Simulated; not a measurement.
## Relaxing hafnium (omega (AlB2-type))

Theory: DFT, PBEsol, plane waves (420 eV) with PAW, scalar-relativistic. (PAW data from PBE, frozen cores regenerated.)

k-point mesh 7×7×10, Fermi-Dirac smearing 0.1 eV, no spin polarisation. Cell and atoms relax.

Starting structure:

```yaml
crystal:
  lattice:
    - [5.01956, 0.00000, 0.00000]
    - [-2.50978, 4.34706, 0.00000]
    - [0.00000, 0.00000, 3.07699]
  atoms:
    - { symbol: Hf, position: [0.00000, 0.00000, 0.00000] }
    - { symbol: Hf, position: [0.33333, 0.66667, 0.50000] }
    - { symbol: Hf, position: [0.66667, 0.33333, 0.50000] }
```

Question: What cell does the relaxation end in?

Answer: P6/mmm with a = 4.920 Å, c = 3.061 Å (c/a = 0.622); 21.39 Å³ per atom against 22.38 at the start (-4.4 %).

Question: How much energy does the relaxation gain?

Answer: 16.9 meV per atom.

Path of the relaxation (the plane waves are chosen anew near the end, which can shift the energy a little):

```
step  E − E(final) (meV/atom)  V (Å³/atom)  P (GPa)  max force (eV/Å)
   0                    16.89       22.380    -4.71             0.000
   1                    -0.10       21.478    -0.44             0.000
   2                    -0.25       21.390     0.03             0.000
   3                     0.00       21.390     0.03             0.000
```

Time and hardware: the PBEsol relaxation behind this (3 atoms in its input) needed 20 s of wall time on 2 threads of Intel Xeon 6975P-C (Granite Rapids). The host was shared with other jobs. The program was a development build.
